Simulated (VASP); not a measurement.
# AlGaAs2 (an interface model) in VASP: notebook, part 2 of 2

VASP 6.6.1. The steps go on from the part before.

### 3 Electrostatic potential, PBE

This run uses another cell than the first one, of 23.49 Å³/atom, 1.008 times its volume.

Contents of INCAR:

```
ALGO     = Normal         # electronic algorithm
EDIFF    = 1E-6           # SCF threshold, eV
ENCUT    = 520            # plane-wave cutoff, eV
GGA      = PE             # functional
ISIF     = 2              # what is computed and relaxed
ISMEAR   = 0              # smearing method
KPAR     = 8            
LASPH    = T              # aspherical terms in the spheres
LCHARG   = T              # write CHGCAR
LREAL    = F              # projectors in reciprocal space
LVHAR    = T            
LWAVE    = F              # write WAVECAR
NELM     = 80             # most SCF steps
PREC     = Accurate       # precision mode
SIGMA    = 0.05           # smearing width, eV
```

Contents of KPOINTS:

```
k-points
0
Gamma
  7 5 1
```

Contents of POSCAR:

```
AlGaAs2                                 
1.0
    4.0396952780      0.0000000000      0.0000000000
    0.0000000000      5.7129918500      0.0000000000
    0.0000000000      0.0000000000     32.5746214651
  Al              As              Ga            
     8    16     8
Direct
     0.0000000000000000    0.0003406854655499    0.9968076688058438
     0.5000000000000000    0.5006902452681939    0.0591452364291910
     0.0000000000000000    0.0008907960395485    0.1215577932828982
     0.5000000000000000    0.5008463880671369    0.1839683431440109
     0.0000000000000000    0.0007714504275134    0.2463543758990484
     0.5000000000000000    0.5008786152243901    0.3087376182050798
     0.0000000000000000    0.0008355681201264    0.3711373017696084
     0.5000000000000000    0.5003535063660998    0.4334957896540036
     0.0000000000000000    0.2499726050622934    0.0591431986402543
     0.5000000000000000    0.7505608167688750    0.9968678821891236
     0.0000000000000000    0.2499828220561508    0.1839845692676613
     0.5000000000000000    0.7500045046444148    0.1215719274996464
     0.0000000000000000    0.2500906331029719    0.3087193235146359
     0.5000000000000000    0.7501339169837952    0.2463604514089066
     0.0000000000000000    0.2504197497739489    0.4334833327802364
     0.5000000000000000    0.7500374318741443    0.3711178301311717
     0.0000000000000000    0.2494263072372154    0.5587050448585066
     0.5000000000000000    0.7485933246197509    0.4959493297335212
     0.0000000000000000    0.2487704318503360    0.6838223807338832
     0.5000000000000000    0.7489509428086724    0.6212373460270011
     0.0000000000000000    0.2487699387972946    0.8091432107716752
     0.5000000000000000    0.7485831217873145    0.7464845545333951
     0.0000000000000000    0.2486955632095948    0.9344079412415474
     0.5000000000000000    0.7492526209130151    0.8717304142371507
     0.0000000000000000    0.0004854112159761    0.4961723094628060
     0.5000000000000000    0.5006568513018849    0.5586438537081940
     0.0000000000000000    0.0000655700821137    0.6212099345888913
     0.5000000000000000    0.4999613473184874    0.6838264588338225
     0.0000000000000000    0.0000953498203325    0.7464736054291596
     0.5000000000000000    0.5000643598298132    0.8091666807763841
     0.0000000000000000    0.0004157567674499    0.8717718695351981
     0.5000000000000000    0.5004033671955965    0.9342367251075402
```

Potentials or basis: VASP PAW PBE potentials, release 64 (Al, As, Ga_d).

Command:

```console
> cat potpaw_PBE.64/Al/POTCAR potpaw_PBE.64/As/POTCAR potpaw_PBE.64/Ga_d/POTCAR > POTCAR
> mpirun -np 8 vasp_std > vasp.out
```

OUTCAR:

```text
EDIFF = 1E-6
   ENCUT = 520
   GGA = PE
   ISIF = 2
   ISMEAR = 0
   LASPH = T
   LREAL = F
   NELM = 80
   PREC = Accurate

 ion  position               nearest neighbor table
   1  0.000  0.000  0.997-  10 2.47  10 2.47  23 2.48   9 2.48
   2  0.500  0.501  0.059-   9 2.48   9 2.48  10 2.48  12 2.48
   3  0.000  0.001  0.122-  12 2.48  12 2.48   9 2.48  11 2.48
   4  0.500  0.501  0.184-  11 2.48  11 2.48  12 2.48  14 2.48
   5  0.000  0.001  0.246-  14 2.48  14 2.48  11 2.48  13 2.48
   6  0.500  0.501  0.309-  13 2.48  13 2.48  16 2.48  14 2.48
[... 24 lines left out ...]
  31  0.000  0.000  0.872-  24 2.48  24 2.48  23 2.48  21 2.48
  32  0.500  0.500  0.934-  23 2.48  23 2.48  24 2.48  10 2.49

  LATTYP: Found a simple orthorhombic cell.
 ALAT       =     4.0396952780
 B/A-ratio  =     1.4142135624
 C/A-ratio  =     8.0636333246

  Lattice vectors:

 A1 = (   4.0396952780,   0.0000000000,   0.0000000000)
 A2 = (   0.0000000000,   5.7129918500,   0.0000000000)
 A3 = (   0.0000000000,   0.0000000000,  32.5746214651)

Analysis of symmetry for initial positions (statically):
=====================================================================
 Subroutine PRICEL returns:
 Original cell was already a primitive cell.

 Routine SETGRP: Setting up the symmetry group for a
 simple orthorhombic supercell.

 Subroutine GETGRP returns: Found  2 space group operations
 (whereof  2 operations were pure point group operations)
 out of a pool of  8 trial point group operations.

The static configuration has the point symmetry C_1h.

Analysis of symmetry for dynamics (positions and initial velocities):
=====================================================================
 Subroutine PRICEL returns:
 Original cell was already a primitive cell.

 Routine SETGRP: Setting up the symmetry group for a
 simple orthorhombic supercell.

 Subroutine GETGRP returns: Found  2 space group operations
 (whereof  2 operations were pure point group operations)
 out of a pool of  8 trial point group operations.

The dynamic configuration has the point symmetry C_1h.

 Subroutine INISYM returns: Found  2 space group operations
 (whereof  2 operations are pure point group operations),
 and found     1 'primitive' translations

----------------------------------------------------------------------------------------

                                     Primitive cell

  volume of cell :     751.7814

  direct lattice vectors                    reciprocal lattice vectors
     4.039695278  0.000000000  0.000000000     0.247543424  0.000000000  0.000000000
     0.000000000  5.712991850  0.000000000     0.000000000  0.175039634  0.000000000
     0.000000000  0.000000000 32.574621465     0.000000000  0.000000000  0.030698745

  length of vectors
     4.039695278  5.712991850 32.574621465     0.247543424  0.175039634  0.030698745

  position of ions in fractional coordinates (direct lattice)
     0.000000000  0.000340685  0.996807669
     0.500000000  0.500690245  0.059145236
     0.000000000  0.000890796  0.121557793
     0.500000000  0.500846388  0.183968343
[... 98 lines left out ...]
  0.285714  0.200000  0.000000      4.000000
  0.428571  0.200000  0.000000      4.000000
  0.000000  0.400000  0.000000      2.000000
  0.142857  0.400000  0.000000      4.000000
  0.285714  0.400000  0.000000      4.000000
  0.428571  0.400000  0.000000      4.000000
   k-points           NKPTS =     12   k-points in BZ     NKDIM =     12   number of bands    NBANDS=    124
   number of dos      NEDOS =    301   number of ions     NIONS =     32
   total plane-waves  NPLWV = 315000
   dimension x,y,z NGX =    30 NGY =   42 NGZ =  250
   dimension x,y,z NGXF=    60 NGYF=   84 NGZF=  500
   ions per type =               8  16   8
   NGX,Y,Z   is equivalent  to a cutoff of  12.35, 12.22, 12.76 a.u.
   NGXF,Y,Z  is equivalent  to a cutoff of  24.69, 24.44, 25.52 a.u.
 SYSTEM =  unknown system
   PREC   = accura    normal or accurate (medium, high low for compatibility)
   ISTART =      0    job   : 0-new  1-cont  2-samecut
   ICHARG =      2    charge: 1-file 2-atom 10-const
   ISPIN  =      1    spin polarized calculation?
   LNONCOLLINEAR =      F non collinear calculations
   LSORBIT =      F    spin-orbit coupling
   LASPH  =      T    aspherical Exc in radial PAW
   ENCUT  =  520.0 eV  38.22 Ry    6.18 a.u.   7.51 10.62 60.57*2*pi/ulx,y,z
   NELM   =     80;   NELMIN=  2; NELMDL= -5     # of ELM steps
   EDIFF  = 0.1E-05   stopping-criterion for ELM
   LREAL  =      F    real-space projection
   EDIFFG = 0.1E-04   stopping-criterion for IOM
   NSW    =      0    number of steps for IOM
   IBRION =     -1    ionic relax: 0-MD 1-quasi-New 2-CG
   NFREE  =      0    steps in history (QN), initial steepest desc. (CG)
   ISIF   =      2    stress and relaxation
   ISYM   =      2    0-nonsym 1-usesym 2-fastsym
   POTIM  = 0.5000    time-step for ionic-motion
   TEBEG  =    0.0;   TEEND  =   0.0 temperature during run
   PSTRESS=    0.0 pullay stress
   NELECT =     208.0000    total number of electrons
   NUPDOWN=      -1.0000    fix difference up-down
   EMIN   =  10.00;   EMAX   =-10.00  energy-range for DOS
   EFERMI =   0.00;   METHOD = LEGACY
   ISMEAR =     0;   SIGMA  =   0.05  broadening in eV -4-tet -1-fermi 0-gaus
   EFERMI_NEDOS =   21; number of points for ismear=-14 and -15
   IALGO  =     38    algorithm
   IMIX   =      4    mixing-type and parameters
     AMIX     =   0.40;   BMIX     =  1.00
     AMIX_MAG =   1.60;   BMIX_MAG =  1.00
  volume/ion in A,a.u.               =      23.49       158.54
  Fermi-wavevector in a.u.,A,eV,Ry     =   1.066757  2.015878 15.483022  1.137970
  Thomas-Fermi vector in A             =   2.202351
   LORBIT       =      0    0 simple, 1 ext, 2 COOP (PROOUT), +10 PAW based schemes
   GGA     = PE    functional components
   LHFCALC =     F    Hartree Fock is set to
   AEXX    =    0.0000 exact exchange contribution
   IVDW    =     0    specifies the selected vdW correction
   LEPSILON=     F    determine dielectric tensor
   LRPA    =     F    only Hartree local field effects (RPA)
 non-spin polarized calculation
 Gauss-broadening in eV      SIGMA  =   0.05
  energy-cutoff  :      520.00
  volume of cell :      751.78
 maximum number of plane-waves:     20309
 NGX is ok and might be reduce to    30
   NGX = 15   NGY = 21   NGZ =121

 number of electron     208.0000116 magnetization

 Free energy of the ion-electron system (eV)
  ---------------------------------------------------
  ext. energy  EPLUGINS =         0.00000000
  ---------------------------------------------------
  free energy    TOTEN  =      -141.25351362 eV

  energy without entropy =     -141.25351362  energy(sigma->0) =     -141.25351362

 E-fermi :   4.0082     XC(G=0):  -9.1585

 val. band max:        3.7853760937   @ k =   0.0000   0.0000   0.0000
 cond. band min:       4.4539130784   @ k =   0.0000   0.0000   0.0000
 fundamental gap:      0.6685369847
 Fermi energy:         4.0082146876

 k-point     1 :       0.0000    0.0000    0.0000
  band No.  band energies     occupation
      1     -11.0311      2.00000
      2     -11.0280      2.00000
      3     -11.0168      2.00000
      4     -11.0045      2.00000
      5     -10.9902      2.00000
      6     -10.9788      2.00000
[... 1417 lines left out ...]
    115       6.7944      0.00000
    116       6.7961      0.00000
 [bands above 116 left out]

------------------------ aborting loop because EDIFF is reached ----------------------------------------

  FORCE on cell =-STRESS in cart. coord.  units (eV):
  Direction    XX          YY          ZZ          XY          YZ          ZX
  --------------------------------------------------------------------------------------
  -------------------------------------------------------------------------------------
  Total        3.9341745      2.6971633     -0.1159520      0.0000000     -0.0055532      0.0000000
  in kB        8.3844120      5.7481254     -0.2471139      0.0000000     -0.0118348      0.0000000
  external PRESSURE =       4.6284745 kB  Pullay stress =       0.0000000 kB

 VOLUME and BASIS-vectors are now :
 -----------------------------------------------------------------------------
  energy-cutoff  :      520.00
  volume of cell :      751.78
      direct lattice vectors                 reciprocal lattice vectors
     4.039695278  0.000000000  0.000000000     0.247543424  0.000000000  0.000000000
     0.000000000  5.712991850  0.000000000     0.000000000  0.175039634  0.000000000
     0.000000000  0.000000000 32.574621465     0.000000000  0.000000000  0.030698745

 POSITION                                       TOTAL-FORCE (eV/Angst)
 -----------------------------------------------------------------------------------
      0.00000      0.00195     32.47063         0.000000      0.001339      0.001343
      2.01985      2.86044      1.92663         0.000000      0.002722      0.005629
      0.00000      0.00509      3.95970         0.000000      0.001258      0.003163
      2.01985      2.86133      5.99270         0.000000      0.002533      0.002385
      0.00000      0.00441      8.02490         0.000000      0.005604     -0.000089
      2.01985      2.86152     10.05701         0.000000      0.000889     -0.001458
[... 24 lines left out ...]
      0.00000      0.00238     28.39764         0.000000      0.004668     -0.007509
      2.01985      2.85880     30.43241         0.000000      0.003488      0.001883
 -----------------------------------------------------------------------------------
    total drift:                                0.000000     -0.001537      0.000678

  FREE ENERGIE OF THE ION-ELECTRON SYSTEM (eV)
  ---------------------------------------------------
  free  energy   TOTEN  =      -141.2535136184 eV

  energy  without entropy=     -141.2535136184  energy(sigma->0) =     -141.25351362
```

Run time: 5.4 min. Hardware: 8 MPI ranks of Intel Xeon 6975P-C (Granite Rapids), shared host; peak memory 1.2 GiB.

Results:

```yaml
Free_energy: -141.2535 eV
Pressure: 0.5 GPa
Largest_force: 0.011 eV/Å
Band_gap_on_the_k_mesh: 0.67 eV, direct
```

Forces on the atoms (eV/Å):
```
Al   0.000  0.001  0.001
Al   0.000  0.003  0.006
Al   0.000  0.001  0.003
Al   0.000  0.003  0.002
Al   0.000  0.006  0.000
Al   0.000  0.001 -0.001
Al   0.000  0.000  0.002
Al   0.000  0.003 -0.001
As   0.000  0.001  0.008
As   0.000 -0.004  0.007
As   0.000 -0.001 -0.008
As   0.000 -0.001 -0.005
As   0.000 -0.001  0.006
As   0.000 -0.009 -0.003
As   0.000 -0.001 -0.011
As   0.000  0.000  0.004
As   0.000 -0.007 -0.009
As   0.000 -0.001 -0.007
As   0.000 -0.003  0.006
As   0.000 -0.002  0.005
As   0.000 -0.003 -0.007
As   0.000  0.005  0.001
As   0.000 -0.004  0.007
As   0.000 -0.006 -0.004
Ga   0.000  0.002 -0.002
Ga   0.000 -0.001 -0.001
Ga   0.000  0.004  0.004
Ga   0.000  0.005  0.004
Ga   0.000 -0.003  0.004
Ga   0.000  0.003 -0.007
Ga   0.000  0.005 -0.008
Ga   0.000  0.003  0.002
```

Levels at points of the mesh, in eV from the valence-band top:
| k point | band 102 | band 103 | band 104 | band 105 | band 106 | band 107 |
| --- | --- | --- | --- | --- | --- | --- |
| (0.00, 0.00, 0.00) | -0.13 | -0.12 | 0.00 | 0.67 | 1.19 | 1.57 |

A hybrid or GW would open this gap; PBE tends to underestimate it.
